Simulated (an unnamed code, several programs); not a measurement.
Al2InN3 as one 6-atom ordering (P3m1) on the zincblende lattice, relaxed with PBE in the unnamed code (plane waves, PAW): it is trigonal, P3m1 (No. 156); a = 3.254 Å, c = 8.083 Å in the conventional setting, 12.36 Å³ an atom. Around Al lie 4 N at 1.87–1.97 Å; around Al lie 4 N at 1.90–1.97 Å; around In lie 4 N at 2.10–2.20 Å; around N lie 4 Al at 1.90–1.97 Å; around N lie 3 Al at 1.97 Å and 1 In at 2.20 Å; around N lie 1 Al at 1.87 Å and 3 In at 2.10 Å. The cell was then scaled with its shape and fractional coordinates held, which makes it stiffer than a relaxed compression. Note: simulated data, non-magnetic, for a generated structure that need not be the stable one.

```csv
V (Å³/atom),E (meV/atom)
11.615,25.73
12.356,0.00
12.727,5.46
13.097,20.85
```

Q: Pass a cubic E = c₀ + c₁u + c₂u² + c₃u³, with u = V − 12.449 Å³, through these points.

A: c₀ = 0.34, c₁ = +7.487, c₂ = 40.875, c₃ = -5.5254 (meV and Å³).

Q: Where is the minimum, and what bulk modulus follows?

A: dE/du = 0 at u = -0.090, so V₀ = 12.36 Å³. B = V₀ d²E/dV² = 12.36 × (2c₂ + 6c₃u) = 12.36 × 84.731 = 1047 meV/Å³, and 1 meV/Å³ is 0.16022 GPa: 168 GPa. A third-order Birch-Murnaghan fit to all five points gives 12.36 Å³ and 166 GPa.

Q: Predict the energy and the pressure at the withheld volume, 11.985 Å³.

A: With u = -0.464: E ≈ 6.22 meV and P = −dE/dV ≈ +5.45 GPa. The run gives 6.10 meV and, from its stress, +5.41 GPa.

Run times: 5 of the runs behind this (PBE single point; inputs of 6 atoms) took 2.7 to 3.2 s of wall time each (median 2.9 s), on 2 threads of Arm Neoverse V2. Launch command: `dft run input.yaml --threads 2 --pin off --max-ram 3686MiB --backend cpu --events-out ev --progress --plain --runs-dir out`. The hosts were shared, and the unnamed code was a development build.
